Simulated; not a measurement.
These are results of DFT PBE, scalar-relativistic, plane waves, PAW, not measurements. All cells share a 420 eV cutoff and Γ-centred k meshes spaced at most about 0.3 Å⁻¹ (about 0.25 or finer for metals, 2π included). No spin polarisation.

Temperature and zero-point effects are left out.

Two forms of Cd2I3 were relaxed alike.

A. Space group P-3m1 (No. 164), trigonal, a = 4.441 Å, c = 11.286 Å. Cd has 3 I at 3.03 Å and 3 I at 3.24 Å; I on a site of symmetry 3m is surrounded by 3 Cd at 3.03 Å; around I on a site of symmetry -3m lie 6 Cd at 3.24 Å.

B. Space group P-6m2 (No. 187), hexagonal, a = 5.121 Å, c = 9.560 Å. Cd on its first site has 6 I at 3.49 Å; around Cd on its second site lie 5 I at 2.93–2.96 Å; around I on a site of symmetry -6m2 lie 3 Cd at 2.96 Å; I on a site of symmetry 3m has 1 Cd at 2.93 Å and 3 Cd at 3.49 Å.

Question: Which would you expect to be lower, and how large is the difference?

Answer: A is lower, by 128 meV/atom. A has space group P-3m1 (No. 164), 38.5 Å³/atom and no gap on its mesh; B has space group P-6m2 (No. 187), 43.4 Å³/atom and no gap. Counting I atoms around Cd (those within 1.25 times the shortest such distance or 1.15 times the sum of covalent radii; the shortest distance is added where it is long for a bond; a slash parts the counts of unlike sites), A has Cd 6 and B has Cd 5/6 from 3.5 Å. Both come from invented guesses.

No dispersion correction is applied, so the spacing and binding between layers, chains or molecules are poorly described (P-3m1), and this can change margins and order among such cells. Spin–orbit coupling, which can matter for I, is left out. In P-3m1, P-6m2 an odd number of electrons in the primitive cell allows no gap without spin; a larger cell or a magnetic state could open one. Cells relaxed within their symmetry can be saddle points.
